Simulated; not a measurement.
# CaSnO3 (perovskite structure)

The computed numbers are results of PBE, scalar-relativistic (no spin polarisation) in a plane-wave PAW code at 420 eV, 8×8×8 k-mesh, Gaussian smearing of 0.05 eV. The datasets are the program's generated set soft_2.

```
CELL_PARAMETERS angstrom
4.06232 0.00000 0.00000
0.00000 4.06232 0.00000
0.00000 0.00000 4.06232
ATOMIC_POSITIONS crystal
Ca 0.00000 0.00000 0.00000
Sn 0.50000 0.50000 0.50000
O 0.00000 0.50000 0.50000
O 0.50000 0.50000 0.00000
O 0.50000 0.00000 0.50000
```

The compound is reported in the structure type of the start. The ideal cubic cell shuts out tilts of the octahedra, which such structures often take.

Cell and atoms are those of this level's equilibrium.

Elastic constants come from the stress of slightly strained cells with relaxed atoms, in GPa, Voigt order xx, yy, zz, yz, xz, xy in the Cartesian frame of the vectors above.

```
292.7  76.6  76.6   0.0   0.0   0.0
 76.6 292.7  76.6   0.0   0.0   0.0
 76.6  76.6 292.7   0.0   0.0   0.0
  0.0   0.0   0.0  69.7   0.0   0.0
  0.0   0.0   0.0   0.0  69.7   0.0
  0.0   0.0   0.0   0.0   0.0  69.7
```

Task: Work out the Voigt, Reuss and Hill moduli.

Result: Voigt: K = (C11 + C22 + C33 + 2(C12 + C13 + C23))/9 = 149 GPa, G = (C11 + C22 + C33 − C12 − C13 − C23 + 3(C44 + C55 + C66))/15 = 85 GPa. Reuss, from the compliances S = C⁻¹: K = 149 GPa, G = 81 GPa. Hill means: K = 149 GPa, G = 83 GPa.

Task: And Young's modulus, Poisson's ratio, Pugh's ratio and the anisotropy?

Result: E = 9KG/(3K + G) = 210 GPa, ν = (3K − 2G)/(6K + 2G) = 0.26, K/G = 1.79 (over the 1.75 that Pugh's rule, made for metals, takes as the line between brittle and ductile), universal anisotropy index 5G_V/G_R + K_V/K_R − 6 = 0.23. The eigenvalues of C are 70, 70, 70, 216, 216, 446 GPa, all positive.

Task: What sound velocities and Debye temperature follow for a polycrystal?

Result: With a density of 5.122 g/cm³ (mean mass 41.4 u, 13.41 Å³/atom), K = 148.6 and G = 83.1 GPa from the unrounded constants, v_l = √((K + 4G/3)/ρ) = 7120 m/s and v_t = √(G/ρ) = 4030 m/s. The mean [(1/v_l³ + 2/v_t³)/3]^(−1/3) is 4480 m/s, and θ_D = (ħ/k_B)(6π²/V)^(1/3) v_m ≈ 560 K, with V the volume an atom. This is the low-temperature, elastic estimate.

For a cubic crystal three numbers say it all: C11 = 292.7, C12 = 76.6, C44 = 69.7 GPa. K = (C11 + 2C12)/3 = 148.6 GPa. The two shear moduli are C44 and C′ = (C11 − C12)/2 = 108.0 GPa, so Zener's ratio C44/C′ is 0.64: the crystal is stiffest along ⟨100⟩ and softest along ⟨111⟩. The Cauchy pressure C12 − C44 is 6.9 GPa; pair forces would make it zero if every atom sat on a centre of inversion, as here.

The equation of state, an independent route, gives B0 = 149 GPa, against 149 GPa here.

It ran for 13 s on 4 threads of Arm Neoverse V1 (shared host), peak memory 0.47 GiB.

